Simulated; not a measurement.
Theory: DFT PBE, scalar-relativistic, plane waves, PAW. All cells share a 420 eV cutoff and Γ-centred k meshes spaced at most about 0.3 Å⁻¹ (about 0.25 or finer for metals, 2π included). No spin polarisation.

All energies are static (0 K, no zero-point motion).

Compare these two cells of Ga₂SbP₃, each relaxed at this level.

A.

Space group P4/mmm (No. 123). a = 3.467 Å, b = 3.467 Å, c = 9.067 Å, α = 90.00°, β = 90.00°, γ = 90.00°
```json
{"atom": "Ga", "site": "2h", "symmetry": "4mm", "x": "0.5000", "y": "0.5000", "z": "0.8384"}
{"atom": "Sb", "site": "1d", "symmetry": "4/mmm", "x": "0.5000", "y": "0.5000", "z": "0.5000"}
{"atom": "P", "site": "1a", "symmetry": "4/mmm", "x": "0.0000", "y": "0.0000", "z": "0.0000"}
{"atom": "P", "site": "2g", "symmetry": "4mm", "x": "0.0000", "y": "0.0000", "z": "0.7226"}
```

B.

Space group P-6m2 (No. 187). a = 4.459 Å, b = 4.459 Å, c = 7.099 Å, α = 90.00°, β = 90.00°, γ = 120.00°
```
atom  site  symmetry       x       y       z
  Ga    2i       3m.  0.6667  0.3333  0.2852
  Sb    1a      -6m2  0.0000  0.0000  0.0000
   P    1b      -6m2  0.0000  0.0000  0.5000
   P    1c      -6m2  0.3333  0.6667  0.0000
   P    1d      -6m2  0.3333  0.6667  0.5000
```

Question: Which form is favoured at zero pressure, and by what margin per atom?

Answer: A is lower, by 95 meV/atom. A has space group P4/mmm (No. 123), 18.2 Å³/atom and no gap on its mesh; B has space group P-6m2 (No. 187), 20.4 Å³/atom and no gap. The shortest distance is 2.52 Å (P–P) in A and 2.57 Å (Sb–P and P–P) in B. The denser one is the lower, and pressure would at first widen the difference. Even the lower one lies +0.34 eV/atom against the reference forms of the elements (uncorrected), so neither is stable at this level. In A, Ga has 4 P at 2.67 Å, 4 P at 2.86 Å, 1 Ga at 2.93 Å, 1 Sb at 3.07 Å and 4 Ga at 3.47 Å; Sb has 2 Ga at 3.07 Å, 8 P at 3.18 Å and 4 Sb at 3.47 Å; around P on a site of symmetry 4/mmm lie 2 P at 2.52 Å and 8 Ga at 2.86 Å; 1 more site not described. In B, around Ga lie 6 P at 2.99 Å, 1 Ga at 3.05 Å, 3 P at 3.28 Å and 3 Sb at 3.28 Å; Sb is surrounded by 3 P at 2.57 Å and 6 Ga at 3.28 Å; around P on its first site lie 3 P at 2.57 Å and 6 Ga at 2.99 Å; 2 more sites not described. Both come from invented guesses. The lowest form computed isn't among them: it has space group P6_3/mmc (No. 194), 23.0 Å³/atom and lies 92 meV/atom below the best shown.

Spin–orbit coupling, which can matter for Sb, is left out. Cells relaxed within their symmetry can be saddle points. Some candidate types were left out of the draw beforehand, so a known form may be missing.
